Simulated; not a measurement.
Theory: DFT PBE, scalar-relativistic, plane waves, PAW. Settings: cutoff 420 eV, Γ-centred meshes spaced at most about 0.3 Å⁻¹, and about 0.25 Å⁻¹ or finer for metals (2π included), Gaussian smearing. No spin polarisation.

These are static total energies at zero pressure.

Compare these two cells of CoSi6Ni2, each relaxed at this level.

A.

```yaml
crystal:
  lattice:
    - [3.82193, 0.00000, 0.00000]
    - [-1.91096, 3.30989, 0.00000]
    - [0.00000, 0.00000, 9.34183]
  atoms:
    - { symbol: Co, position: [0.00000, 0.00000, 0.00000] }
    - { symbol: Si, position: [0.33333, 0.66667, 0.58494] }
    - { symbol: Si, position: [0.66667, 0.33333, 0.92161] }
    - { symbol: Si, position: [0.00000, 0.00000, 0.24472] }
    - { symbol: Si, position: [0.33333, 0.66667, 0.07839] }
    - { symbol: Si, position: [0.66667, 0.33333, 0.41506] }
    - { symbol: Si, position: [0.00000, 0.00000, 0.75528] }
    - { symbol: Ni, position: [0.33333, 0.66667, 0.33406] }
    - { symbol: Ni, position: [0.66667, 0.33333, 0.66594] }
```

B.

```yaml
crystal:
  lattice:
    - [-1.91000, 1.91000, 8.09058]
    - [1.91000, -1.91000, 8.09058]
    - [1.91000, 1.91000, -8.09058]
  atoms:
    - { symbol: Co, position: [0.00000, 0.00000, 0.00000] }
    - { symbol: Si, position: [0.75000, 0.25000, 0.50000] }
    - { symbol: Si, position: [0.41857, 0.91857, 0.50000] }
    - { symbol: Si, position: [0.08143, 0.58143, 0.50000] }
    - { symbol: Si, position: [0.91857, 0.41857, 0.50000] }
    - { symbol: Si, position: [0.58143, 0.08143, 0.50000] }
    - { symbol: Si, position: [0.25000, 0.75000, 0.50000] }
    - { symbol: Ni, position: [0.66759, 0.66759, 0.00000] }
    - { symbol: Ni, position: [0.33241, 0.33241, 0.00000] }
```

Question: Which placement of the atoms is lower in energy, and by how much?

Answer: They are level within the accuracy (3 meV/atom apart, with B the lower in these runs). The two share one framework of sites and differ in which element sits where. A has space group P-3m1 (No. 164), 13.1 Å³/atom and no gap on its mesh; B has space group I4/mmm (No. 139), 13.1 Å³/atom and no gap. Counting Si atoms around Co and Ni (those within 1.25 times the shortest such distance or 1.15 times the sum of covalent radii), A and B both have Co 8, Ni 8. In A, Co has 8 Si at 2.29–2.32 Å; Si on its first site is surrounded by 4 Ni at 2.33–2.34 Å and 6 Si at 2.72 Å; Ni has 8 Si at 2.33–2.39 Å; 2 more sites not described. In B, Co has 8 Si at 2.32 Å; Si on a site of symmetry -4m2 is surrounded by 4 Ni at 2.33 Å and 6 Si at 2.70–2.73 Å; around Ni lie 8 Si at 2.33–2.36 Å; 1 more site not described. Both come from invented guesses. Shaken at random and relaxed again, B came back. Checks on A: no imaginary mode at Γ (other wave vectors untested). Checks on B: no imaginary mode at Γ (other wave vectors untested).

For metals, differences of a few meV/atom aren't resolved.
